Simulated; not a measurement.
**Relaxation: VF$_{3}$**

The command:

```bash
dft run input.yaml --threads 2 --pin off --max-ram 4096MiB --backend cpu --events-out ev --progress --plain --runs-dir out
```

input.yaml:

```yaml
crystal:
  lattice:
    - [3.8340806, 0.0, 0.0]
    - [0.0, 3.8340806, 0.0]
    - [0.0, 0.0, 3.8340806]
  atoms:
    - { symbol: V, position: [0.0, 0.0, 0.0], spin: 2.0 }
    - { symbol: F, position: [0.5, 0.0, 0.0] }
    - { symbol: F, position: [0.0, 0.5, 0.0] }
    - { symbol: F, position: [0.0, 0.0, 0.5] }
  symmetry: { detect: false, time_reversal: true }
kpoints:
  mp_grid: { grid: [6, 6, 6], shift: [0, 0, 0] }
magnetization:
  spin_polarized: true
scf:
  occupations: { method: fermi_dirac }
  lower_state_search: "off"
hamiltonian:
  pseudopotentials: { kind: paw }
  xc: pbe
  hubbard:
    projectors: all-electron-ortho-atomic
    sites: [{ species: V, l: d, u_eff: 3.0 }]
basis:
  ecutwfc: 420
  fft_grid_basis: typed
relax:
  max_steps: 60
  cell: { p_target: 0.0 }
output:
  forces: true
  stress: true
  eigenvalues: true
  bader: true
  populations: true
  elf: true
  write_potential: true
  volumetric_format: npy
  dos:
    e_range: [-12, 8]
    de: 0.05
    projected: { site_lists: { F: [F], V: [V] } }
  write_density: true
checkpoint:
  read: saved_state
```

Origin of the cell: a known structure type with other elements, at an estimated volume, so it need not be a known compound.

The smearing width isn't typed, so it takes its default of 0.1 eV.

The saved state is a converged single point of the same cell, with its larger moments on V1 up.

The program first moved the atoms by about 0.01 Å at random, to leave a saddle point that the symmetry would hold.

Output (shortened):

```
V: projections on atomic orbitals take those of the free atom [Ne] 3s2 3p6 3d3 4s2, of charge +0.00 (hamiltonian.pseudopotentials.projection_atoms); the dataset's partial waves leave at most […]
F: projections on atomic orbitals take those of the free atom [He] 2s2 2p5, of charge +0.00 (hamiltonian.pseudopotentials.projection_atoms); the dataset's partial waves leave at most 1.6e-8 o […]
the start keeps a symmetry that the run doesn't impose, so 4 atoms are moved at random by 1.00e-2 Å, to let the relaxation leave a saddle point. relax.escape_saddle: false keeps them in place
Pseudopotentials: kind: paw
Pseudopotential: V, paw, valence charge 13, recommended cutoff 420 eV (normal), V.paw
Pseudopotential: F, paw, valence charge 7, recommended cutoff 420 eV (normal), F.paw
Functional definition: PBE
  exchange = pbe_x(kappa = kappa, mu = beta*pi^2/3)
  correlation = pbe_c(beta = beta)
Crystal: 4 atoms, lattice volume = 56.362 Å³
Basis set: ecut = 420 eV, 1141 PW (Γ), exchange–correlation on 54×54×54 points (8 copies of the dense FFT grid, shifted against one another)
[… 9 lines left out …]
Starting moments: Σ|m| = 2 μB on 1 of 4 sites; this step starts from the density that it was given
Functional: x = pbe(κ = 0.804, μ = 0.219515), c = pbe(β = 0.066725)
SCF iter   1: F=—  HF=-5338.707016 eV  Δρ=9.73e-3  dr2=8.15e-3  dr2_m=6.72e-3  M=2.000 μB ∫|m|=2.045 μB
SCF iter   2: F=—  HF=-5338.824934 eV  Δρ=5.66e-3  dr2=4.05e-3  dr2_m=9.36e-5  M=2.000 μB ∫|m|=2.043 μB
SCF iter   3: F=—  HF=-5338.931981 eV  Δρ=3.25e-4  dr2=5.28e-5  dr2_m=2.83e-6  M=2.000 μB ∫|m|=2.044 μB
SCF iter   4: F=—  HF=-5338.932460 eV  Δρ=1.50e-4  dr2=2.08e-5  dr2_m=1.20e-6  M=2.000 μB ∫|m|=2.044 μB
SCF iter   5: F=—  HF=-5338.932509 eV  Δρ=5.82e-5  dr2=6.14e-6  dr2_m=5.06e-7  M=2.000 μB ∫|m|=2.044 μB
SCF iter   6: F=—  HF=-5338.932513 eV  Δρ=4.53e-5  dr2=3.80e-6  dr2_m=2.99e-7  M=2.000 μB ∫|m|=2.044 μB
SCF iter   7: F=—  HF=-5338.932517 eV  Δρ=1.90e-5  dr2=6.43e-7  dr2_m=3.92e-9  M=2.000 μB ∫|m|=2.044 μB
SCF iter   8: F=-5338.932517 eV  HF=-5338.932517 eV  Δρ=5.36e-6  dr2=1.90e-8  dr2_m=6.02e-9  M=2.000 μB ∫|m|=2.044 μB
relax step   1: F+E_penalty+E_count = -5338.929357 eV  Δ(F+E_penalty+E_count) = +0.000e0 eV  max|allowed force component| = 2.710e-1 eV/Å  Δτ_max = 0.0000 Å  P = +8.325 GPa  Ω = 56.362 Å³  (6 […]
relax step   2: F+E_penalty+E_count = -5338.998722 eV  Δ(F+E_penalty+E_count) = -6.937e-2 eV  max|allowed force component| = 1.860e-1 eV/Å  Δτ_max = 0.0020 Å  P = +3.152 GPa  Ω = 58.535 Å³  e […]
relax step   3: F+E_penalty+E_count = -5339.008389 eV  Δ(F+E_penalty+E_count) = -9.667e-3 eV  max|allowed force component| = 5.448e-3 eV/Å  Δτ_max = 0.0115 Å  P = -0.342 GPa  Ω = 60.215 Å³  e […]
relax step   4: F+E_penalty+E_count = -5339.009240 eV  Δ(F+E_penalty+E_count) = -8.503e-4 eV  max|allowed force component| = 9.093e-4 eV/Å  Δτ_max = 0.0026 Å  P = -0.002 GPa  Ω = 60.041 Å³  e […]
relax step   5: F+E_penalty+E_count = -5339.031398 eV  Δ(F+E_penalty+E_count) = -2.216e-2 eV  max|allowed force component| = 8.856e-4 eV/Å  Δτ_max = 0.0000 Å  P = +0.732 GPa  Ω = 60.041 Å³  stress off target by 7.41e-1 GPa […]
relax step   6: F+E_penalty+E_count = -5339.030892 eV  Δ(F+E_penalty+E_count) = +5.067e-4 eV  max|allowed force component| = 8.112e-4 eV/Å  Δτ_max = 0.0002 Å  P = +0.080 GPa  Ω = 60.414 Å³  e […]
relax step   7: F+E_penalty+E_count = -5339.030719 eV  Δ(F+E_penalty+E_count) = +1.725e-4 eV  max|allowed force component| = 5.990e-4 eV/Å  Δτ_max = 0.0001 Å  P = +0.001 GPa  Ω = 60.460 Å³  e […]
relax step   8: F+E_penalty+E_count = -5339.032243 eV  Δ(F+E_penalty+E_count) = -1.524e-3 eV  max|allowed force component| = 5.976e-4 eV/Å  Δτ_max = 0.0000 Å  P = +0.021 GPa  Ω = 60.460 Å³  stress off target by 2.43e-2 GPa […]
WARN: the relaxation ended near the 48 symmetry operations of its rattled start. A stable structure does so, and so can a saddle point along a move or strain that wasn't checked. `relax.rando […]
SCF 9 converged in 6 iterations: F = -5339.032243 eV  dr2 = 1.92e-11
basis re-selected at this cell: Δ(F+E_penalty+E_count) = -1.524e-3 eV, ΔP = +0.021 GPa vs the last step (what re-selecting the basis moved, of the pressure what is left beyond the Pulay corre […]
SCF converged after 6 iterations
Magnetization: 2.0000 μB (18.0000 up, 16.0000 down)
Absolute magnetization: 2.0543 μB (∫|ρ↑−ρ↓|, with the PAW one-centre terms)
Spin contamination: 0.0050 ħ² per cell (⟨S²⟩ above its minimum at these occupations)
Per-site moments (μB) at R_I (Å): [(1.552245, 0.809474), (0.014083, 0.809487), (0.014083, 0.809491), (0.014082, 0.809474)]
Free energy (F): -5339.032243 eV
Harris-Foulkes:  -5339.032243 eV  (|F-HF|=9.09e-12)
Internal energy: -5339.032037 eV  (E = F + TS)
E sigma→0 (E₀):  -5339.032140 eV
Entropy (-TS):   -0.000206 eV (-0.052 meV/atom)
Fermi energy:    3.518588 eV
--- Per-component energies (eV) ---
  E_band       = -478.708525
  E_kinetic    = 948.790904
  E_local      = -3917.936431  (includes V_loc(G=0)·N_el)
  E_nonlocal   = 174.872672
  E_hartree    = 1589.439077
  E_xc         = -366.960537
  E_vxc        = -468.148348  (∫ρ·V_xc dr)
  E_hubbard    = 1.347279  (on-site DFT+U / exact-exchange correction)
  E_vhub       = -1.813674  (the Hubbard potential's part of the band-sum identity)
  E_paw        = -1713.621035  (= ΣΔE_a)
  E_vpaw       = -393.358398  (= ΣTr[D̂ρ^β])
  E_aug_tail   = 0.006553  (compensation charges beyond the density's cutoff)
  E_ewald      = -2054.970518
  E_smearing   = -0.000206  (= −TS)
  Σ components = -5339.032243   (vs F -5339.032243, Δ=0.00e0)
--- Forces (eV/Å), atoms counted from 1 ---
  atom   1  V     -0.000168    -0.000387    -0.000603
  atom   2  F      0.000223     0.000121    -0.000018
  atom   3  F     -0.000031     0.000097     0.000218
  atom   4  F     -0.000024     0.000146     0.000382
  max |Σ_I F_I| component: 2.30e-5 eV/Å
--- Stress (GPa, compression-positive) ---
        0.021745      -0.002451      -0.002468
       -0.002455       0.020112      -0.002533
       -0.002466      -0.002527       0.021878
  P = ⅓ Tr σ = 0.0212 GPa (0.212 kbar)
Occupation matrices written to <dir>
--- Relaxed structure (6 steps of the walk, 6 accepted, 2 SCFs on fresh bases) ---
  F+E_penalty+E_count = -5339.032243 eV   max|allowed force component| = 5.976e-4 eV/Å   (the final SCF, on the basis selected at the relaxed cell)
  cell:  # Å, volume = 60.4597 Å³
    - [3.924832, -0.000344, -0.000342]
    - [-0.000344, 3.924861, -0.000337]
    - [-0.000342, -0.000337, 3.924829]
  atoms:
    - { symbol: V, position: [-1.896e-5, 0.000920, 0.000877] }
    - { symbol: F, position: [0.499975, 0.000904, 0.000874] }
    - { symbol: F, position: [-2.146e-5, 0.500913, 0.000840] }
    - { symbol: F, position: [-1.911e-5, 0.000900, 0.500863] }
--- Löwdin populations: 4 sites ---
  site symbol       q [e]    m [muB]
     0      V     11.3137     1.9230
     1      F      7.5287     0.0170
     2      F      7.5287     0.0170
     3      F      7.5287     0.0170
  spilling = 0.002952 (of n_electrons = 34.000000)
--- Bader charges: 4 sites ---
  site symbol  charge [e]  shift [e]    m [muB]
     0      V      2.1657     0.0005     1.8542
     1      F     -0.7219     0.0002     0.0486
     2      F     -0.7219     0.0002     0.0486
     3      F     -0.7219     0.0002     0.0486
  estimated error of the sums over rays = 2.2e-4 e
```

Before:

Space group Pm-3m (No. 221); the run's cell has a = 3.834 Å, b = 3.834 Å, c = 3.834 Å, α = 90.00°, β = 90.00°, γ = 90.00°. Shortest distances: F–V 1.92 Å, F–F 2.71 Å.

After:

Space group Pm-3m (No. 221); the run's cell has a = 3.925 Å, b = 3.925 Å, c = 3.925 Å, α = 90.01°, β = 90.01°, γ = 90.01°. Shortest distances: F–V 1.96 Å, F–F 2.78 Å.

| Property | Result |
| --- | --- |
| Free energy lowered by | 25.7 meV/atom |
| Volume change | 7.27 % |
| Final pressure | 0.02 GPa |
| Relaxation steps listed | 8 |
| Gap on the mesh | 1.12 eV |
| Site moments at the end (small spheres, which read low) | V1 +1.6 μB |
| Total moment | 2.00 μB |

Caveats: the displaced walk ended near the symmetry of the start; the magnetic state was chosen at the start cell and may not be the lowest after relaxing; the program displaced the start to leave a saddle point.

It ran for 220 s of wall time on 2 CPU thread(s) of a shared host, from a saved density.
